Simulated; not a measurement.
ScCoS2: reading a single point

```
S Co Sc
1.0
     1.83917    3.18553    0.00000
    -1.83917    3.18553    0.00000
     0.00000    0.00000    6.00823
S Co Sc
2 1 1
Cartesian
  -0.0002 2.1238 4.6624
  0.0002 4.2473 1.5273
  -0.0002 2.1238 2.4790
  0.0000 0.0000 0.0000
```

Single point with PBE, with U_eff = 2.48 eV on Co d (all-electron-ortho-atomic projectors), spin-orbit coupling. Cutoff 420 eV, PAW datasets, 6×6×3 Γ-centred k mesh, fermi-dirac filling (width 0.1 eV).

Magnetic state (reached from a saved solution, and it need not be the lowest): Co3 along (0.50, 0.87, 0.00).

Question: What is the band gap?

Answer: The gap is 0.31 eV, indirect (the least direct gap found is 0.94 eV).

Question: How large are the moments?

Answer: Co3 1.90 μB of spin moment in Bader basins; net size 2.00 μB a cell.

Question: What is the character of the valence top and the conduction bottom?

Answer: Within 0.7 eV of the edges, the states project mainly on Co d (47 %) and S p (41 %) below the gap and on Sc d (60 %) and Co d (25 %) above it.

Question: Which atom feels the largest force, and which way?

Answer: The largest is on Co3: 0.88 eV/Å, components (0.00, 0.00, -0.88). It makes 180° with the line to a nearest neighbour, S1 at 2.18 Å, pointing away from it.

Question: Is the cell too large or too small?

Answer: The pressure is 4.6 GPa (compression positive), so with the atoms held at these fractions the cell would first expand; the forces are large, so a full relaxation may end otherwise. The principal stresses 3.6, 3.6, 6.4 GPa differ, so its shape would change too.

Origin: a known structure type with other elements, at an estimated volume, so it need not be a known compound. Caveats: the mesh misses a band edge that the path finds; gaps of Fe, Co and Ni magnets come out low on these datasets; the SCF threshold is loose for a stress.

Cost: the run behind this (4 atoms in its input) took 3.3 min (wall time) on 2 threads (processor not recorded). The program was a development build.
